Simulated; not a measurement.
Level of theory: DFT PBE, scalar-relativistic, plane waves, PAW. Several structures of GaSe4 from a search were relaxed, and the powder pattern of one of them was computed from 10° to 70° in 2θ (λ = 1.5406 Å).

Cu Kα1 powder pattern (kinematic, no thermal factors).
2θ (°) (relative intensity): 18.19 (38), 18.94 (6), 24.72 (100), 29.91 (86), 32.23 (15), 34.81 (7), 36.87 (13), 37.64 (56), 38.41 (3), 38.79 (42), 40.67 (5), 42.11 (13), 43.86 (8), 44.21 (22), 47.20 (6), 48.16 (1), 49.76 (8), 50.69 (13), 51.90 (23), 53.70 (32), 54.28 (18), 54.87 (22), 55.16 (11), 56.63 (1), 57.74 (10), 59.14 (2), 59.44 (5), 61.88 (4), 62.16 (4), 62.17 (10), 63.48 (4), 64.82 (3), 65.86 (2), 67.43 (2), 67.44 (4), 69.73 (10)

Task: Which structure gives it?
A.

Space group P-42_1c (No. 114). a = 5.340 Å, b = 5.340 Å, c = 9.745 Å, α = 90.00°, β = 90.00°, γ = 90.00°
| atom | site | symmetry | x | y | z |
| --- | --- | --- | --- | --- | --- |
| Ga | 2a | -4.. | 0.5000 | 0.5000 | 0.5000 |
| Se | 8e | 1 | 0.8137 | 0.3784 | 0.8935 |

B.

Space group P-3m1 (No. 164). a = 3.789 Å, b = 3.789 Å, c = 21.973 Å, α = 90.00°, β = 90.00°, γ = 120.00°
```json
{"atom": "Ga", "site": "2c", "symmetry": "3m.", "x": "0.0000", "y": "0.0000", "z": "0.0560"}
{"atom": "Se", "site": "2d", "symmetry": "3m.", "x": "0.3333", "y": "0.6667", "z": "0.1098"}
{"atom": "Se", "site": "2d", "symmetry": "3m.", "x": "0.3333", "y": "0.6667", "z": "0.7151"}
{"atom": "Se", "site": "2c", "symmetry": "3m.", "x": "0.0000", "y": "0.0000", "z": "0.6445"}
{"atom": "Se", "site": "2d", "symmetry": "3m.", "x": "0.3333", "y": "0.6667", "z": "0.4262"}
```

C.

Space group P4/mcc (No. 124). a = 5.822 Å, b = 5.822 Å, c = 7.076 Å, α = 90.00°, β = 90.00°, γ = 90.00°
| atom | site | symmetry | x | y | z |
| --- | --- | --- | --- | --- | --- |
| Ga | 2a | 422 | 0.0000 | 0.0000 | 0.7500 |
| Se | 8m | m.. | 0.3575 | 0.1432 | 0.5000 |

Result: A. Its strongest line, at 2θ = 24.72°, has d = λ/(2 sin θ) = 3.599 Å and is the (1 0 2) reflection of the conventional P-42_1c cell with a = 5.340 Å, c = 9.745 Å. The others have their strongest lines at 29.8° (P-3m1); 36.8° (P4/mcc). In energy it lies 22 meV/atom above the lowest of those shown.

These are computed cells and needn't be stable.

Cost: 3 of the runs behind this (PBE cell relaxation; inputs of 10 atoms) needed 2 to 4.8 min of wall time each, on one thread of Intel Xeon at 2.7 GHz. Launch command: `dft run input.yaml --threads 1 --pin off --max-ram 2560MiB --backend cpu --events-out ev --progress --plain --runs-dir out`. The hosts were shared with other jobs. The program was a development build.
